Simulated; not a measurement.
CuO:

```
Cu O
1.0
     3.17953    0.00000    0.00000
    -1.58977    2.75356    0.00000
     0.00000    0.00000    4.43149
Cu O
2 2
Cartesian
  0.0000 0.0000 0.0000
  0.0000 0.0000 2.2157
  0.0000 1.8357 1.1079
  1.5898 0.9179 3.3236
```

Measurements of this composition are mostly on another form, of space group No. 15.

Base run:

| Item | Value |
| --- | --- |
| Program | unnamed code |
| Functional | PBEsol |
| Potentials or basis | built-in PAW |
| Cutoff | 420 eV (not typed: the program's choice for these potentials) |
| k mesh | 10 × 10 × 6 |
| Occupations | fermi-dirac, width 0.05 eV |
| Spin | no spin polarisation |

Its results: band gap on the k mesh none (metal or under the smearing width); pressure -2.7 GPa.

Q: After a change of settings the same cell gave: band gap on the k mesh none (metal or under the smearing width); pressure 6.2 GPa. Which change was it?
A. functional from PBEsol to PBE; k mesh from 10 × 10 × 6 to 6 × 6 × 4
B. functional from PBEsol to r2SCAN; cutoff from 420 eV (not typed: the program's choice for these potentials) to 500 eV (not typed: the program's choice for these potentials); hubbard terms from none to Cu d U = 4.5 eV; hubbard projectors from none to ortho-atomic (the default)
C. hubbard terms from none to Cu d U = 5.3 eV; hubbard projectors from none to ortho-atomic (the default)

A: A.

Caveats: some runs use coarse meshes; the run has no spin polarisation; semilocal functionals often make such compounds metallic where correlation or magnetic order opens a gap, which also shifts bond lengths; the PAW data sets come from PBE, with cores solved anew for the run's functional, which leaves a small shift of forces and pressure (some runs).

Wall-clock times with 4 atoms in the input: PBE single point, 1.4 s; PBEsol band structure, 6.5 s; PBEsol+U band structure, 9.8 s; r2SCAN+U band structure, 18 s. They ran on 2 threads of Intel Xeon Platinum 8259CL (Skylake/Cascade Lake). Launch command: `dft run input.yaml --threads 2 --pin off --max-ram 5632MiB --backend cpu --events-out ev --progress --plain --runs-dir out`. Each time covers all that its run computed. The hosts were shared, so the times are rough. The program was a development build.
